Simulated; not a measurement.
**Polymorphs of LiSb2**

These are results of DFT PBE, scalar-relativistic, plane waves, PAW, not measurements. Settings: cutoff 420 eV, Γ-centred meshes spaced at most about 0.3 Å⁻¹, and about 0.25 Å⁻¹ or finer for metals (2π included), Gaussian smearing. No spin polarisation.

Energies over the elements count from the elements' standard structures at the same level, with no fitted energy shifts.

All energies are static (0 K, no zero-point motion). The comparison covers the computed candidates alone. The k mesh leaves some 4 meV/atom of noise in the energy of each metallic cell. These runs have no spin–orbit coupling, which can matter for Sb.

Invented guesses were relaxed alike, and ends that match in structure were merged. ΔE counts from the first row. Coordination counts Sb atoms around Li (those within 1.25 times the shortest such distance or 1.15 times the sum of covalent radii; a plus sign parts nearer from farther groups; the shortest distance is added where it is long for a bond). The ends were matched against large subsets of the Crystallography Open Database and the Materials Project, so a missing match doesn't prove that a structure is unreported.

| # | reached from | type and space group | atoms | Å³/atom | coordination | ΔE (meV/atom) | gap on mesh (eV) | in databases |
| --- | --- | --- | --- | --- | --- | --- | --- | --- |
| 1 | MnBi2 type (I4/mcm) | I4/mcm (No. 140) | 6 | 23.2 | Li 8 | 0 | 0.00 | no match |
| 2 | random cell | MoSi2 (C11b), I4/mmm (No. 139) | 3 | 27.1 | Li 2+8 | 5 | 0.00 | no match |
| 3 | random cell | P6/mmm (No. 191) | 3 | 26.0 | Li 12 from 3.5 Å | 21 | 0.00 | no match |
| 4 | random cell | P6/mmm (No. 191) | 3 | 26.6 | Li 6 from 3.2 Å | 59 | 0.00 | no match |

The first two are tied within the noise. The first: Space group I4/mcm (No. 140), tetragonal, a = 7.060 Å, c = 5.592 Å. Around Li lie 2 Li at 2.80 Å and 8 Sb at 3.04 Å; Sb is surrounded by 1 Sb at 2.94 Å, 4 Li at 3.04 Å, 6 Sb at 3.47–3.49 Å and 4 Sb at 3.82 Å. Its energy over the elements is −0.14 eV/atom. A negative formation energy is needed for stability but isn't enough: competing phases decide. An observed structure of this formula, if there is one, may be missing.

```yaml
crystal:
  lattice:
    - [-3.52976, 3.52976, 2.79620]
    - [3.52976, -3.52976, 2.79620]
    - [3.52976, 3.52976, -2.79620]
  atoms:
    - { symbol: Li, position: [0.25000, 0.25000, 0.00000] }
    - { symbol: Li, position: [0.75000, 0.75000, 0.00000] }
    - { symbol: Sb, position: [0.64748, 0.14748, 0.79496] }
    - { symbol: Sb, position: [0.14748, 0.35252, 0.50000] }
    - { symbol: Sb, position: [0.35252, 0.85252, 0.20504] }
    - { symbol: Sb, position: [0.85252, 0.64748, 0.50000] }
```

The second: Space group I4/mmm (No. 139), tetragonal, a = 4.096 Å, c = 9.696 Å. Li is surrounded by 2 Sb at 2.93 Å and 8 Sb at 3.47 Å; around Sb lie 1 Li at 2.93 Å and 4 Sb at 3.07 Å. Counting Sb atoms around Li, the first has Li 8 and the second has Li 2+8. The first holds Sb–Sb pairs (shortest 2.94 Å); in the second the shortest Sb–Sb distance is 3.07 Å, near bonding range too. Cells relaxed within their symmetry can be saddle points.

```yaml
crystal:
  lattice:
    - [-2.04778, 2.04778, 4.84821]
    - [2.04778, -2.04778, 4.84821]
    - [2.04778, 2.04778, -4.84821]
  atoms:
    - { symbol: Li, position: [0.50000, 0.50000, 0.00000] }
    - { symbol: Sb, position: [0.19737, 0.19737, 0.00000] }
    - { symbol: Sb, position: [0.80263, 0.80263, 0.00000] }
```
